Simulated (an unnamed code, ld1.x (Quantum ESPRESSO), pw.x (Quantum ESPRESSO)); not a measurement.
**carbon (C): does the ultrasoft potential hold in the solid?**

carbon (C), ultrasoft, made with ld1.x (Quantum ESPRESSO) 7.5 (PBE, scalar-relativistic). Core [He], reference 2s2 2p1.5 (charge +0.5). Waves: 2s (bound): rcut 0.90, rcutus 1.25 bohr; 2s channel at -0.95 Ry: rcut 0.90, rcutus 1.25 bohr; 2p (bound): rcut 1.85, rcutus 2.05 bohr; 2p channel at 2.2 Ry: rcut 1.85, rcutus 2.05 bohr. Local part: all-electron potential smoothed inside 1.60 bohr (lloc = -2). Core correction: a·sin(br)/r model core, default radius (core density twice the valence density). Augmentation charge: PSQ, inside the norm-conserving radii.

Atomic tests: cutoffs needed: 15 Ry and 21 Ry (the cutoffs (Ry, on a coarse ladder) from which the occupation-weighted sum of valence levels, in a spherical-Bessel basis at the reference potential, stays within 10 and 1 mRy of its value at 400 Ry); ghost test: no extra level below or beside the all-electron valence levels (s, p, d, f tested) (spherical-Bessel basis up to 400 Ry, 20 bohr box); largest excitation error: -95 meV (all-electron minus pseudo) for 2s1 2p0, out of 7 test configurations.

Crystal test: fcc C in pw.x 7.5, no spin, 18³ k-points, Fermi–Dirac smearing 0.01 Ry, cutoffs 40/360 Ry. The reference is all-electron LAPW (unnamed code) with the same functional, mesh and smearing; V0 and B0 come from Birch–Murnaghan fits to the pressures at five volumes. Errors are pseudo minus all-electron; Δ is the rms difference of the E(V) curves that follow from these fits, minima aligned, over ±6 % about the mean V0. Mesh and smearing are coarse, so the numbers serve the comparison and aren't converged zero-temperature values; the lattice is a test structure that the element need not adopt.

```csv
V (Å³/atom),P all-electron (GPa),P pseudo (GPa)
7.083,5.44,13.57
7.270,1.19,8.61
7.456,-2.58,4.28
7.642,-5.94,0.38
7.829,-8.92,-3.09
```

All-electron: a0 = 3.083 Å (V0 = 7.33 Å³/atom), B0 = 151.8 GPa.

Pseudopotential: mean pressure error (GPa): +6.91; a0 (Å): 3.129; a0 error (%): +1.50; B0 error (%): -1.9; Δ (meV/atom): 11.1. This is a poor potential for the solid.

**Question.** At the middle volume, how do free energy and pressure move when the wave cutoff is lowered (ecutrho held at 360 Ry)?

**Answer.**

```csv
cutoff (Ry),shift of F (meV/atom),shift of P (GPa)
18,+191.9,+4.98
24,+72.1,-3.92
32,+6.1,-0.96
```

Input at the middle volume:

```
&control
  calculation='scf', prefix='x', pseudo_dir='./', outdir='./tmp', tstress=.true., disk_io='none'
/
&system
  ibrav=0, nat=1, ntyp=1, ecutwfc=40, ecutrho=360, nbnd=9,
  occupations='smearing', smearing='fd', degauss=0.01
/
&electrons
  conv_thr=1e-09, mixing_beta=0.4, electron_maxstep=70
/
ATOMIC_SPECIES
C 1.0 C.UPF
CELL_PARAMETERS angstrom
  0.00000000 1.55057211 1.55057211
  1.55057211 0.00000000 1.55057211
  1.55057211 1.55057211 0.00000000
ATOMIC_POSITIONS crystal
C 0.0000 0.0000 0.0000
K_POINTS automatic
18 18 18 0 0 0
```

```bash
pw.x < C.scf.in > C.scf.out
```

Lines of the output:

```
Message from routine setup:
     using ibrav=0 with symmetry is DISCOURAGED, use correct ibrav instead
     lattice parameter (alat)  =       4.1439  a.u.
     unit-cell volume          =      50.3156 (a.u.)^3
     number of electrons       =         4.00
     number of Kohn-Sham states=            9
     kinetic-energy cutoff     =      40.0000  Ry
     charge density cutoff     =     360.0000  Ry
     scf convergence threshold =      1.0E-09
     Exchange-correlation= PBE
     number of k points=   195  Fermi-Dirac smearing, width (Ry)=  0.0100
     iteration #  1     ecut=    40.00 Ry     beta= 0.40
     total energy              =     -12.08538742 Ry
     estimated scf accuracy    <       0.01590804 Ry
     iteration #  2     ecut=    40.00 Ry     beta= 0.40
     total energy              =     -12.08406754 Ry
     estimated scf accuracy    <       0.00408106 Ry
     iteration #  3     ecut=    40.00 Ry     beta= 0.40
     total energy              =     -12.08441101 Ry
     estimated scf accuracy    <       0.00000889 Ry
     iteration #  4     ecut=    40.00 Ry     beta= 0.40
     total energy              =     -12.08441471 Ry
     estimated scf accuracy    <       0.00000167 Ry
     iteration #  5     ecut=    40.00 Ry     beta= 0.40
     total energy              =     -12.08441489 Ry
     estimated scf accuracy    <          1.0E-08 Ry
     iteration #  6     ecut=    40.00 Ry     beta= 0.40
     the Fermi energy is    10.1332 ev
!    total energy              =     -12.08441490 Ry
     estimated scf accuracy    <          3.8E-10 Ry
     smearing contrib. (-TS)   =      -0.00171507 Ry
     The total energy is F=E-TS. E is the sum of the following terms:
     one-electron contribution =       4.31437818 Ry
     hartree contribution      =       0.42579976 Ry
     xc contribution           =      -4.30515217 Ry
     ewald contribution        =     -12.51772560 Ry
     convergence has been achieved in   6 iterations
          total   stress  (Ry/bohr**3)                   (kbar)     P=       42.78
     Message from routine punch:
     Nothing written, as per user request (disk_io='none')
```

The run at the middle volume (195 k-points, 6 iterations) took about 4.5 s on one core of a shared host (Neoverse-V2, 96 threads, 371 GiB, load 55).
